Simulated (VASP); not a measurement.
**CsI (distorted rocksalt), PBE single-point calculation: the unnamed code's output and VASP's**

```
Cs I
1.0
     0.01250    3.95170    3.88090
     3.92130   -0.01010    3.90340
     3.87530    3.92820    0.03600
Cs I
1 1
Direct
  0.00880 0.99880 0.99720
  0.50150 0.49700 0.49890
```

The unnamed code printed

```
SCF 1 converged in 6 iterations: F = -13186.813766 eV  dr2 = 7.25e-9
  greatest PAW one-centre occupation: 0.999 electrons in one spin orbital (limit 2), on the I atom at site 1 (counted from 0), in its partial waves of l = 2
SCF converged after 6 iterations
Free energy (F): -13186.813766 eV
Harris-Foulkes:  -13186.813766 eV  (|F-HF|=2.81e-9)
Internal energy: -13186.813766 eV  (E = F + TS)
E sigma→0 (E₀):  -13186.813766 eV
Fermi energy:    3.762242 eV
--- Per-component energies (eV) ---
  E_band       = -481.586285
  E_kinetic    = 331.232883
  E_local      = -2740.885298  (includes V_loc(G=0)·N_el)
  E_nonlocal   = -60.020957
  E_hartree    = 1341.153381
  E_xc         = -302.688891
  E_vxc        = -255.406903  (∫ρ·V_xc dr)
  E_paw        = -9883.819324  (= ΣΔE_a)
  E_vpaw       = -438.809009  (= ΣTr[D̂ρ^β])
  E_aug_tail   = -0.000011  (compensation charges beyond the density's cutoff)
  E_ewald      = -1871.785548
  E_smearing   = -0.000000  (= −TS)
  E_closure    = -0.000000  (closes the sum)
  Σ components = -13186.813766   (vs F -13186.813766, Δ=0.00e0)
--- Forces (eV/Å), atoms counted from 1 ---
  atom   1  Cs    -0.00070494    -0.01382882    -0.03112092
  atom   2  I      0.00070299     0.01380796     0.03103426
  max |Σ_I F_I| component: 8.67e-5 eV/Å
--- Stress (GPa, compression-positive) ---
        0.214684       0.019035      -0.033746
        0.019035      -0.016797      -0.008269
       -0.033746      -0.008269       0.316533
  P = ⅓ Tr σ = 0.1715 GPa (1.715 kbar)
--- Band table (eV; the first three rows and the last of 112) ---
  k-point 0: bands = ["-40.7535", "-40.7529", "-40.7519", "-40.7512", "-40.7507", "-18.1509", "-8.3960", "-4.9538", "-4.9518", "-4.9495", "1.7761", "1.7869", "1.8064", "5.6964", "7.4080", "7.4546", "7.5457"]
  k-point 1: bands = ["-40.7535", "-40.7530", "-40.7519", "-40.7512", "-40.7507", "-18.1489", "-8.4052", "-4.9537", "-4.9526", "-4.9422", "1.5655", "1.6913", "1.6978", "6.2258", "7.4643", "7.6872", "7.7177"]
  k-point 2: bands = ["-40.7535", "-40.7529", "-40.7519", "-40.7512", "-40.7507", "-18.1450", "-8.4233", "-4.9571", "-4.9534", "-4.9249", "1.1867", "1.5219", "1.5349", "7.2218", "7.7572", "8.4103", "8.4370"]
  k-point 111: bands = ["-40.7535", "-40.7529", "-40.7519", "-40.7512", "-40.7507", "-18.1436", "-8.4364", "-4.9577", "-4.9534", "-4.9044", "1.0225", "1.4638", "1.4816", "7.6518", "8.1276", "9.0899", "9.1840"]
```

The two codes use different PAW datasets and cutoffs. VASP's cell holds 16 valence electrons and the unnamed code's 26. The unnamed code's stress includes a Pulay correction; VASP's doesn't.

Question: What does VASP give for the same cell and level of theory?

Answer: gap between bands v and c on the k mesh 3.88 eV; least direct gap on the k mesh 3.88 eV; pressure 0.2 GPa; largest force 0.03 eV/Å.

From OUTCAR

```
k-points           NKPTS =    112   k-points in BZ     NKDIM =    112   number of bands    NBANDS=     15

   NELECT =      16.0000    total number of electrons

   dimension x,y,z NGX =    42 NGY =   42 NGZ =   42
   dimension x,y,z NGXF=    84 NGYF=   84 NGZF=   84

  energy-cutoff  :      520.00
  volume of cell :      118.96
      direct lattice vectors                 reciprocal lattice vectors
     0.012500000  3.951700000  3.880900000    -0.128898849  0.125973305  0.129815900
     3.921300000 -0.010100000  3.903400000     0.126956928 -0.126423228  0.128320676
     3.875300000  3.928200000  0.036000000     0.129996397  0.127517544 -0.130262577

 k-points in reciprocal lattice and weights: KPOINTS created by Atomic Simulation Env
   0.00000000  0.00000000  0.00000000       0.005
   0.16666667 -0.00000000  0.00000000       0.009
   0.33333333  0.00000000  0.00000000       0.009
   0.50000000  0.00000000  0.00000000       0.005
  -0.00000000  0.16666667 -0.00000000       0.009
   0.16666667  0.16666667  0.00000000       0.009
   0.33333333  0.16666667  0.00000000       0.009
   0.50000000  0.16666667 -0.00000000       0.009
   ...

 E-fermi :  -0.2882

 k-point     1 :       0.0000    0.0000    0.0000
  band No.  band energies     occupation
      1     -20.7065      2.00000
      2     -10.9370      2.00000
      3      -7.5057      2.00000
      4      -7.5039      2.00000
      5      -7.5019      2.00000
      6      -0.7616      2.00000
      7      -0.7505      2.00000
      8      -0.7309      2.00000
      9       3.1487      0.00000
     10       4.8586      0.00000
     11       4.9052      0.00000
     12       4.9962      0.00000
     13       5.4437      0.00000
     14       5.4987      0.00000
     15       8.0799      0.00000

 k-point     2 :       0.1667   -0.0000    0.0000
  band No.  band energies     occupation
      1     -20.7047      2.00000
      2     -10.9467      2.00000
      3      -7.5051      2.00000
      4      -7.5047      2.00000
      5      -7.4931      2.00000
      6      -0.9808      2.00000
      7      -0.8436      2.00000
      8      -0.8316      2.00000
      9       3.6726      0.00000
     10       4.8929      0.00000
     11       5.1546      0.00000
     12       5.1956      0.00000
     13       5.8092      0.00000
     14       5.8724      0.00000
     15       8.7968      0.00000

 k-point     3 :       0.3333    0.0000    0.0000
  band No.  band energies     occupation
      1     -20.7009      2.00000
      2     -10.9661      2.00000
      3      -7.5090      2.00000
      4      -7.5039      2.00000
      5      -7.4727      2.00000
      6      -1.3593      2.00000
      7      -1.0149      2.00000
      8      -0.9898      2.00000
      9       4.6721      0.00000
     10       5.1920      0.00000
     11       5.8559      0.00000
     12       5.9191      0.00000
     13       6.7387      0.00000
     14       6.8188      0.00000
     15       8.4521      0.00000

 k-point     4 :       0.5000    0.0000    0.0000
  band No.  band energies     occupation
      1     -20.6991      2.00000
      2     -10.9757      2.00000
      3      -7.5111      2.00000
      4      -7.5033      2.00000
      5      -7.4625      2.00000
      6      -1.5203      2.00000
      7      -1.0945      2.00000
      8      -1.0631      2.00000
      9       5.1164      0.00000
     10       5.5893      0.00000
     11       6.5579      0.00000
     12       6.6551      0.00000
     13       7.4716      0.00000
     14       7.4848      0.00000
     15       7.9074      0.00000

 k-point     5 :      -0.0000    0.1667   -0.0000
  band No.  band energies     occupation
      1     -20.7048      2.00000
      2     -10.9474      2.00000
      3      -7.5048      2.00000
      4      -7.5043      2.00000
      5      -7.4915      2.00000
      6      -0.9878      2.00000
      7      -0.8400      2.00000
      8      -0.8199      2.00000
      9       3.6679      0.00000
     10       4.8661      0.00000
     11       5.1415      0.00000
     12       5.2406      0.00000
     13       5.8048      0.00000
     14       5.8720      0.00000
     15       8.7643      0.00000

 k-point     6 :       0.1667    0.1667    0.0000
  band No.  band energies     occupation
      1     -20.7040      2.00000
      2     -10.9468      2.00000
      3      -7.5213      2.00000
      4      -7.5173      2.00000
      5      -7.4764      2.00000
      6      -1.1064      2.00000
      7      -0.8012      2.00000
      8      -0.7826      2.00000
      9       3.7089      0.00000
     10       4.5237      0.00000
     11       5.4246      0.00000
     12       5.5023      0.00000
     13       5.6162      0.00000
     14       6.3516      0.00000
     15       9.0096      0.00000

 ...

  Total        0.1730536     -0.0019211      0.2500727      0.0140452     -0.0061757     -0.0249842
  in kB        2.3307375     -0.0258736      3.3680538      0.1891643     -0.0831761     -0.3364947
  external PRESSURE =       1.8909726 kB  Pullay stress =       0.0000000 kB

 POSITION                                       TOTAL-FORCE (eV/Angst)
 -----------------------------------------------------------------------------------
      7.78115      3.94189      3.96877        -0.000723     -0.014090     -0.031576
      3.88854      3.93654      3.90422         0.000723      0.014090      0.031576
 -----------------------------------------------------------------------------------
    total drift:                               -0.000030     -0.000095      0.000129

  FREE ENERGIE OF THE ION-ELECTRON SYSTEM (eV)
  ---------------------------------------------------
  free  energy   TOTEN  =        -5.5039776558 eV

  energy  without entropy=       -5.5039776558  energy(sigma->0) =       -5.50397766
```

Timing: the PBE single point behind this (2 atoms in its input) took 3.9 min on one MPI rank of Intel Xeon Platinum 8488C. Command: `mpirun -np 1 vasp_std`. The host was shared with other jobs, which can slow a run.
